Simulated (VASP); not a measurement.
Here is a VASP 6.6.1 calculation.

The input INCAR:

```
SYSTEM = GeS
PREC     = Accurate       ! precision mode
ENCUT    = 600            ! plane-wave cutoff, eV
EDIFF    = 1E-7           ! SCF threshold, eV
ISMEAR   = -1             ! smearing method
SIGMA    = 0.02           ! smearing width, eV
LREAL    = .False.        ! projectors in reciprocal space
LASPH    = .True.         ! aspherical terms in the spheres
NELM     = 80             ! most SCF steps
ALGO     = Fast           ! electronic algorithm
ISIF     = 3              ! what is computed and relaxed
LWAVE    = .False.        ! write WAVECAR
LCHARG   = .False.        ! write CHGCAR
GGA      = PE             ! functional
IBRION   = 2              ! ionic algorithm
NSW      = 80             ! ionic steps
EDIFFG   = -0.005         ! ionic threshold
```

Contents of KPOINTS:

```
Automatic mesh
0
Gamma
  8 8 8
  0 0 0
```

Contents of POSCAR:

```
GeS
1.0
    0.0000000000      2.5388400737      2.5388400737
    2.5388400737      0.0000000000      2.5388400737
    2.5388400737      2.5388400737      0.0000000000
Ge S
1 1
Direct
    0.0000000000      0.0000000000      0.0000000000
    0.2500000000      0.2500000000      0.2500000000
```

Potentials or basis: VASP PAW PBE potentials, release 64 (Ge_d, S).

The run is started by

```bash
$ cat potpaw_PBE.64/Ge_d/POTCAR potpaw_PBE.64/S/POTCAR > POTCAR
$ mpirun -np 1 vasp_std > vasp.out
```

Predict the relaxed volume.

28.20 Å³/atom.

Estimate the space group after relaxing (to 0.05 Å).

F-43m (No. 216).

What does it give for the band gap on the k mesh?

0.04 eV, indirect (least direct gap 0.91 eV).

The path:
| step | energy change (eV) | largest force (eV/Å) | pressure (GPa) | volume (Å³) |
| --- | --- | --- | --- | --- |
| 1 | 0.0000 | 0.0000 | 48.14 | 32.73 |
| 2 | -2.4140 | 0.0000 | -3.24 | 61.98 |
| 3 | -2.4725 | 0.0000 | 0.44 | 55.56 |
| 4 | -2.4740 | 0.0000 | 0.13 | 56.23 |
| 5 | -2.4738 | 0.0000 | -0.27 | 56.78 |
| 6 | -2.4741 | 0.0000 | 0.00 | 56.41 |

Caveat: the volume moved by over 15 % at a fixed basis, so the end points are rough. A k mesh can miss the band edges.

Timing: the PBE cell relaxation behind this (2 atoms in its input) needed 74 s on one MPI rank of AMD EPYC 9R45 (Zen 5). The host was shared with other jobs.
